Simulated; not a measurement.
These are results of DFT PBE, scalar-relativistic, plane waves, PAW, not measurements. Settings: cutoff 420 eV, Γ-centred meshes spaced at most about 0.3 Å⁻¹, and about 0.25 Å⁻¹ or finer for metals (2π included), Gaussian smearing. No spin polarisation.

Temperature and zero-point effects are left out.

Compare these two cells of RbLaSn3, each relaxed at this level.

A.

Space group R3m:H (No. 160). a = 8.231 Å, b = 8.231 Å, c = 11.025 Å, α = 90.00°, β = 90.00°, γ = 120.00°
```tsv
atom	site	symmetry	x	y	z
Rb	3a	3m	0.3333	0.6667	0.7009
La	3a	3m	0.3333	0.6667	0.2965
Sn	9b	.m	0.4500	0.9001	0.0233
```

B.

Space group Pmmm (No. 47). a = 4.707 Å, b = 5.199 Å, c = 7.286 Å, α = 90.00°, β = 90.00°, γ = 90.00°
```tsv
atom	site	symmetry	x	y	z
Rb	1g	mmm	0.0000	0.5000	0.5000
La	1f	mmm	0.5000	0.5000	0.0000
Sn	2s	mm2	0.5000	0.0000	0.7137
Sn	1a	mmm	0.0000	0.0000	0.0000
```

Question: Which is lower in energy, and by how much?

Answer: B is lower, by 212 meV/atom. A has space group R3m (No. 160), 43.1 Å³/atom and no gap on its mesh; B has space group Pmmm (No. 47), 35.7 Å³/atom and no gap. Counting all near atoms (those within 1.25 times the shortest distance at each site; a plus sign parts nearer from farther groups; a slash parts the counts of unlike sites), A has Rb 16, La 6, Sn 4 and B has Rb 8+10, La 8, Sn 4+4/5+4. The denser one is the lower, and pressure would at first widen the difference. In A, Rb is surrounded by 3 Sn at 3.92 Å, 6 Sn at 4.18 Å, 1 La at 4.46 Å, 3 La at 4.82 Å and 3 Sn at 4.89 Å; around La lie 3 Sn at 3.16 Å, 3 Sn at 3.44 Å, 1 Rb at 4.46 Å and 3 Rb at 4.82 Å; Sn has 2 Sn at 2.88 Å, 1 La at 3.16 Å, 1 La at 3.44 Å, 1 Rb at 3.92 Å, 2 Rb at 4.18 Å, 4 Sn at 4.55 Å and 1 Rb at 4.89 Å. In B, Rb is surrounded by 8 Sn at 3.84 Å, 4 La at 4.34 Å, 4 Sn at 4.48 Å and 2 Rb at 4.71 Å; around La lie 8 Sn at 3.33–3.51 Å and 4 Rb at 4.34 Å; Sn on a site of symmetry mm2 has 3 Sn at 3.11–3.14 Å, 2 La at 3.33 Å and 4 Rb at 3.84 Å; 1 more site not described. Both come from invented guesses.

Cells relaxed within their symmetry can be saddle points.
